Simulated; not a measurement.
A generator proposed this cell of Zr3AlN4.

```
Zr Al N
1.0
     3.30286    0.00000    0.00000
    -1.65143    2.86036    0.00000
     0.00000    0.00000   11.37865
Zr Al N
3 1 4
Direct
  0.33333 0.66667 0.75000
  0.33333 0.66667 0.25000
  0.66667 0.33333 0.50000
  0.66667 0.33333 0.00000
  0.00000 0.00000 0.62500
  0.00000 0.00000 0.12500
  0.00000 0.00000 0.87500
  0.00000 0.00000 0.37500
```

All numbers below come from DFT PBE, scalar-relativistic, plane waves, PAW. Plane waves to 420 eV, a k mesh through Γ of 6×6×2 on the computed 8-atom cell and Gaussian smearing (0.10 eV); no spin polarisation.

The zero of energy is the elements' standard structures at the same level (N₂ as a molecule); no fitted shifts are applied.

**Question.** How far from equilibrium is it?

**Answer.** The pressure is -25.0 GPa (the mean over three directions, positive in compression), the largest force is 0.76 eV/Å, and the energy is −1.14 eV/atom against the elements. The shortest distance is 2.38 Å.

**Question.** How much does it gain on relaxing, and where does it end?

**Answer.** Relaxing gains about 0.19 eV/atom (the start's value is from the coarse mesh, so the gain is rough) in 12 ionic steps and ends at −1.33 eV/atom on the finer mesh. The symmetry stays P-6m2 (No. 187). The volume per atom shrinks by 14.8 %, from 13.4 to 11.4 Å³. The shortest distance goes from 2.38 Å (Al–N and Zr–N) to 2.19 Å (Al–N). Conventional cell: a = 3.120 Å, c = 10.864 Å. Around Zr on a site of symmetry 3m lie 6 N at 2.27–2.30 Å, 9 Zr at 3.12–3.30 Å and 3 Al at 3.22 Å; Al has 6 N at 2.19 Å, 6 Al at 3.12 Å and 6 Zr at 3.22 Å; N on its first site is surrounded by 6 Zr at 2.27 Å; 2 more sites not described.

The last run used a 12×12×4 mesh (in the run's order of axes) for its 8-atom cell and Gaussian smearing of 0.10 eV. The relaxation can't lower the symmetry of the start. A structure relaxed within its symmetry needn't be a true minimum. Another cell of Zr3AlN4 relaxed alike, in I4/mmm, lies 110 meV/atom lower, so this cell isn't the stable form at this level.

Wall time of the runs with 8 atoms in the input, where recorded: PBE single point (2 runs), 4.5 to 19 s each; PBE cell relaxation (3 runs), 43 s to 3 min each. They ran on one thread of Arm Neoverse V1. Launch command: `dft run input.yaml --threads 1 --pin off --max-ram 2560MiB --backend cpu --events-out ev --progress --plain --runs-dir out`. The times give a sense of scale, and aren't a controlled comparison. The hosts were shared with other jobs. The program was a development build.
